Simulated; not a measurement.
An input (plane waves, PAW) for AuSb2 in the CdI2-type structure that has something wrong with it:

```yaml
crystal:
  lattice:
    - [4.188383196635, 0.0, 0.0]
    - [-2.094191598317, 3.62724624907, 0.0]
    - [0.0, 0.0, 5.0522688914]
  atoms:
    - { symbol: Au, position: [0.0, 0.0, 0.0] }
    - { symbol: Sb, position: [0.3333333333333, 0.6666666666667, 0.2873086958] }
    - { symbol: Sb, position: [0.6666666666667, 0.3333333333333, 0.7126913042] }
basis:
  ecutwfc: "520 ev"
  ecutrho_ratio: 4
kpoints:
  mp_grid: { grid: [10, 10, 8] }
hamiltonian:
  xc: pbe
scf:
  occupations: { method: gaussian, width: 0.05 }
  max_iter: 80
output:
  forces: true
  stress: true
```

Launched as:
```sh
dft run input.yaml --threads 2 --pin off --max-ram 2662MiB --backend cpu --events-out ev --progress --plain --runs-dir out
```

Problem. What is wrong with it?

Solution. A cutoff in the wrong unit. Against the sound input: basis.ecutwfc: 420 → "520 ev" (the cap on iterations is only a precaution).

What the program printed:

```
Error: YAML parse error: error: line 11 column 12: unknown unit factor `ev` — a unit is read by its exact case: `eV` is a unit here, `ev` is not
  --> <input>:11:12
   |
```

The input was refused before any iteration. It ran for 0.02 s on 2 threads of Arm Neoverse V2, on a shared host, peak memory 0.02 GiB. The run before the change (PBE, 420 eV, 10×10×8 mesh) gave:

```tsv
run	P (GPa)	gap on the mesh (eV)	cell moment (μB)	largest force component (eV/Å)
sound	0.0	metal	–	0.000
```

The start was a prototype's sites filled with these elements. The Crystallography Open Database lists the compound in space groups Pa-3, Fm-3m, so this is a trial structure.

Of that run: The cell is a metal with an odd number of electrons, and spin polarisation wasn't tried.
